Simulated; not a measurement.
Method: DFT PBE, scalar-relativistic, plane waves, PAW. Several structures of Si2Sb3 were relaxed, and the powder pattern of one of them was computed from 10° to 70° in 2θ (λ = 1.5406 Å; lines under 1 % are left out).

Cu Kα1 powder pattern (kinematic, no thermal factors).
2θ (°) (relative intensity): 13.63 (32), 13.88 (13), 19.65 (45), 27.45 (6), 27.96 (32), 30.25 (100), 30.67 (39), 31.02 (81), 31.09 (88), 31.43 (3), 33.31 (8), 33.41 (3), 36.33 (20), 41.30 (4), 41.65 (22), 43.62 (30), 43.87 (62), 43.92 (25), 43.92 (67), 44.18 (2), 44.60 (1), 45.05 (31), 51.36 (7), 51.74 (3), 54.25 (26), 54.84 (1), 55.23 (34), 56.65 (9), 59.42 (8), 60.50 (9), 60.77 (8), 61.11 (3), 62.90 (12), 63.87 (1), 64.66 (6), 64.70 (1), 64.81 (9), 65.57 (11), 65.60 (1), 66.59 (3), 67.62 (1), 68.12 (11), 69.12 (12)

Problem. Which structure gives it?
A.

Space group P-3m1 (No. 164). a = 4.982 Å, b = 4.982 Å, c = 5.848 Å, α = 90.00°, β = 90.00°, γ = 120.00°
| atom | site | symmetry | x | y | z |
| --- | --- | --- | --- | --- | --- |
| Si | 2d | 3m. | 0.3333 | 0.6667 | 0.2262 |
| Sb | 1a | -3m. | 0.0000 | 0.0000 | 0.0000 |
| Sb | 2d | 3m. | 0.3333 | 0.6667 | 0.7302 |

B.

Space group R-3m:H (No. 166). a = 4.048 Å, b = 4.048 Å, c = 25.379 Å, α = 90.00°, β = 90.00°, γ = 120.00°
```tsv
atom	site	symmetry	x	y	z
Si	6c	3m	0.6667	0.3333	0.7325
Sb	3a	-3m	0.0000	0.0000	0.0000
Sb	6c	3m	0.3333	0.6667	0.8771
```

C.

Space group P2/m (No. 10). a = 6.378 Å, b = 2.953 Å, c = 6.494 Å, α = 90.00°, β = 90.93°, γ = 90.00°
```tsv
atom	site	symmetry	x	y	z
Si	2m	m	0.3299	0.0000	0.5913
Sb	2m	m	0.9181	0.0000	0.7658
Sb	1d	2/m	0.5000	0.0000	0.0000
```

Solution. C. Its strongest line, at 2θ = 30.25°, has d = λ/(2 sin θ) = 2.953 Å and is the (0 1 0) reflection of the conventional P2/m cell with a = 6.378 Å, b = 2.953 Å, c = 6.494 Å, β = 90.9°. The others have their strongest lines at 25.6° (A); 31.0° (B).

The cells needn't be stable.
